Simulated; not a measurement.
# SrCu2As2 (I4/mmm): magnetic orders compared, part 2 of 2

Which of a few magnetic orders of SrCu2As2 (I4/mmm) is lowest at one geometry?

DFT PBE, scalar-relativistic, plane waves, PAW.

## Step 7: Antiferromagnetic, propagation vector (1/2, 1/2, 0)

File input.yaml:

```yaml
crystal:
  lattice:
    - [-2.1006450975, 2.1006450975, -5.5062284817]
    - [-2.1006450975, 2.1006450975, 5.5062284817]
    - [4.2012901951, 4.2012901951, 0.0]
  atoms:
    - { symbol: Sr, position: [0.0, 0.0, 0.0] }
    - { symbol: Cu, position: [0.0, 0.5, 0.25], spin: 1.0 }
    - { symbol: Cu, position: [-0.5, 0.0, 0.25], spin: 1.0 }
    - { symbol: As, position: [-0.3707971576, 0.3707971576, 0.0] }
    - { symbol: As, position: [-0.6292028424, 0.6292028424, 0.0] }
    - { symbol: Sr, position: [0.5, 0.5, 0.5] }
    - { symbol: Cu, position: [0.5, 1.0, 0.75], spin: -1.0 }
    - { symbol: Cu, position: [0.0, 0.5, 0.75], spin: -1.0 }
    - { symbol: As, position: [0.1292028424, 0.8707971576, 0.5] }
    - { symbol: As, position: [-0.1292028424, 1.1292028424, 0.5] }
basis:
  ecutwfc: 420
  ecutrho_ratio: 4
kpoints:
  mp_grid: { grid: [6, 6, 6] }
hamiltonian:
  xc: pbe
scf:
  occupations: { method: gaussian, width: 0.05 }
  lower_state_search: "off"
output:
  forces: true
  stress: true
  eigenvalues: true
  populations: true
magnetization:
  spin_polarized: true
```

Started as:

```
> dft run input.yaml --threads 4 --pin off --max-ram 10240MiB --backend cpu --events-out ev --progress --plain --runs-dir out
```

Output (excerpt; [...] marks lines left out):

```text
Warning: RAYON_NUM_THREADS=4 ignored (pool sized by the plan → 4); use --threads N
[...]
Pseudopotentials: kind: paw
Pseudopotential: Sr, paw, valence charge 10, recommended cutoff 420 eV (normal), Sr.paw
Pseudopotential: Cu, paw, valence charge 19, recommended cutoff 420 eV (normal), Cu.paw
Pseudopotential: As, paw, valence charge 15, recommended cutoff 420 eV (normal), As.paw
Functional definition: PBE
[...]
Crystal: 10 atoms, lattice volume = 194.379 Å³
Basis set: ecut = 420 eV, 3789 PW (Γ), exchange–correlation on 90×90×80 points (8 copies of the dense FFT grid, shifted against one another)
Bands: 96, of which v1, the nominal top of the filled ones, is band 78 counted from 1 (77 counted from 0)
Symmetry: 8 space group operations
Space group: Cmme (ITA 67), of the structure as read, at distance tolerance 5.8e-5 Å
Magnetic group: BNS 67.510 (UNI 608), of the structure as read, at distance tolerance 5.8e-5 Å
k-points: 52 of 216
[...]
Starting moments: Σ|m| = 4 μB on 4 of 10 sites
[...]
WARN: the starting moments were not kept: the SCF closed with an absolute magnetisation of 1.2e-5 μB, where they sum to 4 μB in size (4 sites). That is at most 0.1 of that sum. Measured as dr2_m measures the in/out step, that magnetisation stands 8.9e-12 eV from none, at or under the [...]
  atom   1  Sr    -0.00000102    -0.00000102     0.00000000
  atom   2  Cu     0.00000000    -0.00000000     0.00000000
  atom   3  Cu     0.00000000     0.00000000     0.00000000
  atom   4  As     0.00000102     0.00000102    -0.01008513
  atom   5  As     0.00000102     0.00000102     0.01008513
  atom   6  Sr     0.00000102     0.00000102     0.00000000
  atom   7  Cu     0.00000000    -0.00000000     0.00000000
  atom   8  Cu    -0.00000000     0.00000000     0.00000000
[...]
--- Stress (GPa, compression-positive) ---
       -0.038811       0.003466       0.000000
        0.003466      -0.038811       0.000000
        0.000000       0.000000       0.032957
  P = ⅓ Tr σ = -0.0149 GPa (-0.149 kbar)
--- Band table (eV; the first three rows and the last of 104) ---
[...]
--- Löwdin populations: 10 sites ---
  site symbol       q [e]    m [muB]
     0     Sr      8.3943     0.0000
     1     Cu     18.4492     0.0000
     2     Cu     18.4492     0.0000
     3     As     16.0054    -0.0000
     4     As     16.0054    -0.0000
     5     Sr      8.3943     0.0000
     6     Cu     18.4492    -0.0000
     7     Cu     18.4492    -0.0000
     8     As     16.0054    -0.0000
     9     As     16.0054    -0.0000
  spilling = 0.008931 (of n_electrons = 156.000000)
```

Wall time 59 s (4 threads of Arm Neoverse V2, shared host); peak memory 1.6 GiB.

Read off: volume 19.438 Å³/atom, pressure -0.01 GPa, a metal on this mesh, no moment left.

In this order, neighbours among magnetic atoms: 2 of 4 parallel, 0 of 4 parallel (shell by shell, nearest first).

## Step 8: Antiferromagnetic, propagation vector (1/2, 1/2, 0)

Changes to input.yaml since step 7:

```diff
@@ -8,3 +8,3 @@
     - { symbol: Cu, position: [0.0, 0.5, 0.25], spin: 1.0 }
-    - { symbol: Cu, position: [-0.5, 0.0, 0.25], spin: 1.0 }
+    - { symbol: Cu, position: [-0.5, 0.0, 0.25], spin: -1.0 }
     - { symbol: As, position: [-0.3707971576, 0.3707971576, 0.0] }
@@ -13,3 +13,3 @@
     - { symbol: Cu, position: [0.5, 1.0, 0.75], spin: -1.0 }
-    - { symbol: Cu, position: [0.0, 0.5, 0.75], spin: -1.0 }
+    - { symbol: Cu, position: [0.0, 0.5, 0.75], spin: 1.0 }
     - { symbol: As, position: [0.1292028424, 0.8707971576, 0.5] }
```

Started as:

```
> dft run input.yaml --threads 4 --pin off --max-ram 10240MiB --backend cpu --events-out ev --progress --plain --runs-dir out
```

Output (excerpt; [...] marks lines left out):

```text
Warning: RAYON_NUM_THREADS=4 ignored (pool sized by the plan → 4); use --threads N
[...]
[... 5 set-up lines as earlier in the session ...]
[...]
Crystal: 10 atoms, lattice volume = 194.379 Å³
Basis set: ecut = 420 eV, 3789 PW (Γ), exchange–correlation on 90×90×80 points (8 copies of the dense FFT grid, shifted against one another)
Bands: 96, of which v1, the nominal top of the filled ones, is band 78 counted from 1 (77 counted from 0)
[... 1 set-up line as earlier in the session ...]
Space group: Cccm (ITA 66), of the structure as read, at distance tolerance 5.8e-5 Å
Magnetic group: BNS 66.500 (UNI 598), of the structure as read, at distance tolerance 5.8e-5 Å
k-points: 52 of 216
[...]
Starting moments: Σ|m| = 4 μB on 4 of 10 sites
[...]
WARN: the starting moments were not kept: the SCF closed with an absolute magnetisation of 1.1e-5 μB, where they sum to 4 μB in size (4 sites). That is at most 0.1 of that sum. Measured as dr2_m measures the in/out step, that magnetisation stands 7.3e-12 eV from none, at or under the [...]
  atom   1  Sr     0.00000000    -0.00000000     0.00000000
  atom   2  Cu    -0.00000000     0.00000000     0.00000000
  atom   3  Cu     0.00000000     0.00000000     0.00000000
  atom   4  As    -0.00000182     0.00000182    -0.01008514
  atom   5  As     0.00000182    -0.00000182     0.01008514
  atom   6  Sr     0.00000000    -0.00000000     0.00000000
  atom   7  Cu    -0.00000000     0.00000000     0.00000000
  atom   8  Cu     0.00000000    -0.00000000     0.00000000
[...]
--- Stress (GPa, compression-positive) ---
       -0.038807       0.003466       0.000000
        0.003466      -0.038807       0.000000
        0.000000       0.000000       0.032957
  P = ⅓ Tr σ = -0.0149 GPa (-0.149 kbar)
--- Band table (eV; the first three rows and the last of 104) ---
[...]
--- Löwdin populations: 10 sites ---
  site symbol       q [e]    m [muB]
     0     Sr      8.3943    -0.0000
     1     Cu     18.4492     0.0000
     2     Cu     18.4492    -0.0000
     3     As     16.0054     0.0000
     4     As     16.0054     0.0000
     5     Sr      8.3943    -0.0000
     6     Cu     18.4492    -0.0000
     7     Cu     18.4492     0.0000
     8     As     16.0054     0.0000
     9     As     16.0054     0.0000
  spilling = 0.008931 (of n_electrons = 156.000000)
```

Run time: 57 s. Hardware: 4 threads of Arm Neoverse V2, shared host; peak memory 1.6 GiB.

Result: volume 19.438 Å³/atom, pressure -0.01 GPa, a metal on this mesh, no moment left.

In this order, neighbours among magnetic atoms: 2 of 4 parallel, 0 of 4 parallel (shell by shell, nearest first).

## Step 9: No spin polarisation

File input.yaml:

```yaml
crystal:
  lattice:
    - [-2.1006450975, 2.1006450975, 5.5062284817]
    - [2.1006450975, -2.1006450975, 5.5062284817]
    - [2.1006450975, 2.1006450975, -5.5062284817]
  atoms:
    - { symbol: Sr, position: [0.0, 0.0, 0.0] }
    - { symbol: Cu, position: [0.75, 0.25, 0.5] }
    - { symbol: Cu, position: [0.25, 0.75, 0.5] }
    - { symbol: As, position: [0.3707971576, 0.3707971576, 0.0] }
    - { symbol: As, position: [0.6292028424, 0.6292028424, 0.0] }
basis:
  ecutwfc: 420
  ecutrho_ratio: 4
kpoints:
  mp_grid: { grid: [14, 14, 14] }
hamiltonian:
  xc: pbe
scf:
  occupations: { method: gaussian, width: 0.05 }
output:
  forces: true
  stress: true
  eigenvalues: true
```

Started as:

```
> dft run input.yaml --threads 4 --pin off --max-ram 10240MiB --backend cpu --events-out ev --progress --plain --runs-dir out
```

Output (excerpt; [...] marks lines left out):

```text
Warning: RAYON_NUM_THREADS=4 ignored (pool sized by the plan → 4); use --threads N
[...]
[... 5 set-up lines as earlier in the session ...]
[...]
Crystal: 5 atoms, lattice volume = 97.190 Å³
Basis set: ecut = 420 eV, 1895 PW (Γ), FFT grids on a1+a3, a2+a3, a3, exchange–correlation on 60×60×90 points (8 copies of the dense FFT grid, shifted against one another)
Bands: 47, of which v1, the nominal top of the filled ones, is band 39 counted from 1 (38 counted from 0)
[... 1 set-up line as earlier in the session ...]
Space group: I4/mmm (ITA 139), of the structure as read, at distance tolerance 4.6e-5 Å
k-points: 244 of 2744
[...]
SCF iter   1: F=—  HF=-26509.411071 eV  |F-HF|=—  |Δ(HF+E_count)|=         —  Δρ=2.04e-3  dr2=8.96e-3  ethr=1.77e-3  ⟨swp⟩=7.2  Hψ=48113  notcnv=0  defer=124
[...]
SCF iter   8: F=-26509.414338 eV  HF=-26509.414338 eV  |F-HF|=3.15e-8  |Δ(HF+E_count)|=   4.67e-7  Δρ=6.22e-6  dr2=6.76e-8  ethr=1.28e-10  ⟨swp⟩=9.4  Hψ=57540  notcnv=0
[...]
SCF converged after 8 iterations
Free energy (F): -26509.414338 eV
[...]
E sigma→0 (E₀):  -26509.412896 eV
Entropy (-TS):   -0.002883 eV (-0.577 meV/atom)
Fermi energy:    11.940679 eV
[...]
--- Forces (eV/Å), atoms counted from 1 ---
  atom   1  Sr    -0.00000000     0.00000000     0.00000000
  atom   2  Cu     0.00000000     0.00000000     0.00000000
  atom   3  Cu    -0.00000000    -0.00000000    -0.00000000
  atom   4  As    -0.00000000     0.00000000    -0.00056784
  atom   5  As     0.00000000     0.00000000     0.00056784
[...]
--- Stress (GPa, compression-positive) ---
       -0.000143      -0.000000      -0.000000
       -0.000000      -0.000143       0.000000
       -0.000000       0.000000       0.007398
  P = ⅓ Tr σ = 0.0024 GPa (0.024 kbar)
--- Band table (eV; the first three rows and the last of 244) ---
[...]
```

Run time: 14 s. Hardware: 4 threads of Arm Neoverse V2, shared host; peak memory 0.98 GiB.

In short: volume 19.438 Å³/atom, pressure 0.00 GPa, a metal on this mesh.

## Step 10: The orders side by side

Orders of one name are numbered as they were run above.

```csv
order,above the lowest (meV/atom),largest moment (μB),pressure (GPa),gap on the mesh (eV),order kept
ferromagnetic,0.0,0.00,0.0,0.00,no
"antiferromagnetic, in the cell as typed",0.0,0.00,0.0,0.00,no
"antiferromagnetic, propagation vector (1, 1, 1) (1)",0.0,0.00,0.1,0.00,no
"antiferromagnetic, propagation vector (1, 1, 1) (2)",0.0,0.00,0.1,0.00,no
"antiferromagnetic, propagation vector (1/2, 1/2, 0) (1)",0.0,0.00,0.0,0.00,no
"antiferromagnetic, propagation vector (1/2, 1/2, 0) (2)",0.0,0.00,0.0,0.00,no
no spin polarisation,0.0,0.00,0.0,0.00,yes
```

The first row is the run of the earlier session that started with parallel moments (-5301.8826 eV/atom). A larger cell is measured against the parallel state in that same cell where that was run, so that mesh errors cancel.


## Step 11: Relaxing the chosen order

Changes to input.yaml since step 9:

```diff
@@ -24 +24,5 @@
   eigenvalues: true
+relax:
+  f_tol: 0.01
+  max_steps: 30
+  cell: { stress_tol: 0.05 }
```

Started as:

```
> dft run input.yaml --threads 4 --pin off --max-ram 10240MiB --backend cpu --events-out ev --progress --plain --runs-dir out
```

Output (excerpt; [...] marks lines left out):

```text
Warning: RAYON_NUM_THREADS=4 ignored (pool sized by the plan → 4); use --threads N
[...]
[... 5 set-up lines as earlier in the session ...]
[...]
Crystal: 5 atoms, lattice volume = 97.190 Å³
Basis set: ecut = 420 eV, 1895 PW (Γ), FFT grids on a1+a3, a2+a3, a3, exchange–correlation on 60×60×90 points (8 copies of the dense FFT grid, shifted against one another)
Bands: 47, of which v1, the nominal top of the filled ones, is band 39 counted from 1 (38 counted from 0)
[... 2 set-up lines as earlier in the session ...]
k-points: 244 of 2744
[...]
  atom   5  As     0.00000000    -0.00000000     0.00051707
[...]
--- Stress (GPa, compression-positive) ---
       -0.000382      -0.000000      -0.000000
       -0.000000      -0.000382       0.000000
       -0.000000       0.000000       0.007306
  P = ⅓ Tr σ = 0.0022 GPa (0.022 kbar)
--- Band table (eV; the first three rows and the last of 244) ---
[...]
--- Relaxed structure (1 steps of the walk, 1 accepted, 1 SCFs on fresh bases) ---
  F+E_penalty+E_count = -26509.41433771 eV   max|allowed force component| = 5.171e-4 eV/Å   (the final SCF, on the basis selected at the relaxed cell)
  cell:  # Å, volume = 97.1896 Å³
    - [-2.1006450975, 2.1006450975, 5.5062284817]
    - [2.1006450975, -2.1006450975, 5.5062284817]
    - [2.1006450975, 2.1006450975, -5.5062284817]
  atoms:
    - { symbol: Sr, position: [0.0, 0.0, 0.0] }
    - { symbol: Cu, position: [0.75, 0.25, 0.49999999999999994] }
    - { symbol: Cu, position: [0.25, 0.75, 0.49999999999999994] }
    - { symbol: As, position: [0.3707971576, 0.3707971576, 0.0] }
    - { symbol: As, position: [0.6292028424, 0.6292028424, 0.0] }
```

It took 32 s on 4 threads of Arm Neoverse V2, shared host; peak memory 1 GiB.

The steps of the relaxation:

```csv
step,energy from step 1 (meV/atom),largest force component (eV/Å),pressure (GPa),volume (Å³/atom)
1,0.0,0.001,0.00,19.438
2,0.0,0.001,0.00,19.438
```

Step 1 is the start. Step 2 repeats the geometry before it on a plane-wave basis chosen anew for the final cell, which leaves the energy as it was. The run keeps the 16 symmetry operations that it found, so it can't reach a distortion that breaks them.

Result: volume 19.438 Å³/atom, pressure 0.00 GPa, a metal on this mesh.

## Step 12: Summary of results

The summary covers parts 1 to 2.

| quantity | value |
| --- | --- |
| orders tried | 7 |
| lowest | no spin polarisation |
| largest moment there | 0.00 μB |
| volume in the chosen order | 19.44 Å³/atom at 0.00 GPa |

**Reading.** Of the orders that kept their pattern, the lowest is: no spin polarisation. Where the order wasn't kept, moments died or turned during the run, so that row belongs to another state than the one started. Only these orders were tried, at zero temperature; the one found in experiment may not be among them. A run loses the moments it was seeded with; other starts can end magnetic.
